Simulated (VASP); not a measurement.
TiTe under changes of volume

One of the cells (37.010 Å³/atom); the others are scaled copies at fixed shape and fractional positions:

```xyz
2
Lattice="0.0000 3.3325 3.3325 3.3325 0.0000 3.3325 3.3325 3.3325 0.0000" Properties=species:S:1:pos:R:3 pbc="T T T"
Ti    0.0000    0.0000    0.0000
Te    1.6663    1.6663    1.6663
```

The cell comes from a database or a generator and needn't be the stable form of this composition.

- Program: VASP 6.6.1
- Functional: PBE
- Potentials or basis: VASP PAW PBE potentials, release 64 (Ti_sv, Te)
- Cutoff: 520 eV
- k mesh: 7 × 7 × 7
- Occupations: fermi-dirac, width 0.05 eV
- Spin: no spin polarisation

```csv
volume (Å³/atom),energy over the lowest point (meV/atom),pressure (GPa)
34.107,0.00,-4.6
34.833,22.49,-5.2
35.559,?,?
37.010,104.60,-6.6
37.736,135.86,-7.0
38.461,168.63,-7.3
```

Question: What does the run at 35.559 Å³/atom give?

Answer: Energy over the lowest point 47.64 meV/atom; pressure -5.7 GPa.

Worked out: A Birch-Murnaghan fit of order 3 (a polynomial in V^(-2/3)) to the other rows has no minimum within the range. It gives 47.65 meV/atom at 35.559 Å³/atom, against the run's 47.64, and -dE/dV = -5.8 GPa, against -5.7.

Energies are extrapolated to zero smearing.

Cost: 6 timed runs behind this (PBE equation of state; inputs of 2 atoms) took 32 to 44 s of wall time each (median 34 s), on one MPI rank of Intel Xeon Platinum 8259CL (Skylake/Cascade Lake). Launch command: `mpirun -np 1 vasp_std > vasp.out`. The hosts were shared, so the times are rough.
